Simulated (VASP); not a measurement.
Write the native input for VASP 6.6.1 that does the following.

* Task: relaxation of cell and atoms
* Functional: PBE
* Potentials or basis: VASP PAW PBE potentials, release 64 (Zr_sv, H)
* Cutoff: 520 eV
* k mesh: 8 × 8 × 6
* Occupations: gaussian, width 0.15 eV
* Spin: no spin polarisation
* Further INCAR settings: PREC = Normal; ALGO = Fast; EDIFF = 0.0001; IBRION = 2; EDIFFG = -0.08; NSW = 24; ISIF = 3

The structure of ZrH lies in POSCAR:

```
ZrH
1.0
    2.4938240000      0.0000000000      0.0000000000
    0.0000000000      2.4938240000      0.0000000000
    0.0000000000      0.0000000000      3.2106620800
Zr H
1 1
Direct
    0.0000000000      0.0000000000      0.0000000000
    0.5000000000      0.5000000000      0.5000000000
```

The cell was built by a generator and needn't be a form met in nature.

These files were run (other wordings do the same):

INCAR

```
SYSTEM = ZrH
PREC = Normal
ENCUT = 520
EDIFF = 1E-4
ISMEAR = 0
SIGMA = 0.15
LREAL = .False.
LASPH = .True.
NELM = 60
ALGO = Fast
ISIF = 3
LWAVE = .False.
LCHARG = .False.
GGA = PE
IBRION = 2
NSW = 24
EDIFFG = -0.08
```

KPOINTS

```
Automatic mesh
0
Gamma
  8 8 6
  0 0 0
```

Potentials or basis: VASP PAW PBE potentials, release 64 (Zr_sv, H).

Run with:

```sh
$ cat potpaw_PBE.64/Zr_sv/POTCAR potpaw_PBE.64/H/POTCAR > POTCAR
$ mpirun -np 1 vasp_std > vasp.out
```

It gave:

The relaxed volume is 12.44 Å³/atom and the relaxed cell is a = 2.920 Å, b = 2.920 Å, c = 2.919 Å, α = 90.00°, β = 90.00°, γ = 90.00°. The space group after relaxing (to 0.05 Å) is Pm-3m (No. 221) and the energy gained by relaxing is 663.9 meV/atom. The ionic steps are 10, the pressure after relaxing is 0.1 GPa and the band gap on the k mesh is none (metal or under the smearing width).

Caveat: the volume moved by over 15 % at a fixed basis, so the end points are rough.

Wall time 25 s on 1 thread of Intel(R) Xeon(R) 6975P-C (Granite Rapids), on a shared host, peak memory 0.12 GiB.
